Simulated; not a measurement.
All numbers below come from an electronic-structure code, DFT PBE, scalar-relativistic, plane waves, PAW, and for the lanthanide a 4f-in-core norm-conserving potential. Settings: cutoff 630 eV, Γ-centred meshes spaced at most about 0.3 Å⁻¹, and about 0.25 Å⁻¹ or finer for metals (2π included), Gaussian smearing. No spin polarisation.

These are static total energies at zero pressure.

**Question.** Which of these relaxed structures of RbDyH₄ is the lowest in energy?
1. Space group P-6m2 (No. 187), hexagonal, a = 5.584 Å, c = 3.444 Å. Around Rb lie 3 Dy at 3.22 Å, 15 H at 3.22–3.29 Å and 2 Rb at 3.44 Å; Dy is surrounded by 6 H at 2.18 Å, 3 H at 3.22 Å and 3 Rb at 3.22 Å; around H on a site of symmetry -6m2 lie 6 H at 2.55 Å, 3 Dy at 3.22 Å and 3 Rb at 3.22 Å; H on a site of symmetry mm2 has 2 Dy at 2.18 Å, 2 H at 2.32 Å, 2 H at 2.55 Å, 2 H at 3.26 Å, 4 Rb at 3.29 Å and 2 H at 3.44 Å.
2. Space group P4/mmm (No. 123), tetragonal, a = 3.454 Å, c = 7.219 Å. Rb has 8 H at 2.48 Å and 2 H at 2.64 Å; Dy has 8 H at 2.63 Å, 2 H at 3.18 Å, 4 Dy at 3.45 Å, 2 H at 4.04 Å and 8 Rb at 4.36 Å; H on its first site is surrounded by 1 H at 0.86 Å and 4 Rb at 2.48 Å; around H on its second site lie 1 H at 1.94 Å, 4 Dy at 2.63 Å and 1 Rb at 2.64 Å.
3. Space group Cmmm (No. 65), orthorhombic, a = 7.134 Å, b = 7.338 Å, c = 4.053 Å. Rb is surrounded by 8 H at 2.55–2.56 Å, 2 Rb at 4.05 Å and 8 Dy at 4.10–4.19 Å; Dy has 2 H at 2.03 Å, 8 H at 3.26 Å, 4 H at 3.98 Å, 2 Dy at 4.05 Å and 8 Rb at 4.10–4.19 Å; H on a site of symmetry 2mm is surrounded by 1 Dy at 2.03 Å, 2 Rb at 2.55 Å and 4 H at 2.74 Å; H on a site of symmetry 2/m has 2 Rb at 2.56 Å and 4 H at 2.74 Å.
4. Space group F-43m (No. 216), cubic, a = 6.624 Å. Rb is surrounded by 12 H at 2.76 Å and 4 Dy at 2.87 Å; Dy is surrounded by 12 H at 2.73 Å and 4 Rb at 2.87 Å; H is surrounded by 3 H at 2.22 Å, 3 H at 2.46 Å, 3 Dy at 2.73 Å and 3 Rb at 2.76 Å.

**Answer.** 2. The next of these, cell 1, lies 85 meV/atom higher. Counting H atoms around Dy and Rb (those within 1.25 times the shortest such distance or 1.15 times the sum of covalent radii, 1.27 where that leaves under three; a plus sign parts nearer from farther groups): cell 2 has Rb 10, Dy 8+2; cell 1 has Rb 15, Dy 6; cell 3 has Rb 8, Dy 2; cell 4 has Rb 12, Dy 12. Cell 2 holds H–H pairs (shortest 0.86 Å) (bonds between like non-metal atoms; other contacts aren't counted). All come from invented guesses. The lowest form computed isn't among them: it has space group Cmmm (No. 65), 12.9 Å³/atom and lies 95 meV/atom below the best shown. Even the lowest of the cells shown lies +0.14 eV/atom against the elements.

With hydrogen, zero-point motion can shift such differences by 10 meV/atom or more. Cells relaxed within their symmetry can be saddle points. Some types were kept out of the candidates beforehand, so the set may lack a known form.

The lanthanide is trivalent by construction, without f bands, f moments or other valences. The reference runs of the other elements, and any phases without the lanthanide, used 420 eV, which shifts energies against them by under 10 meV/atom. The lanthanide's reference is the lowest of its hcp, dhcp and fcc cells.
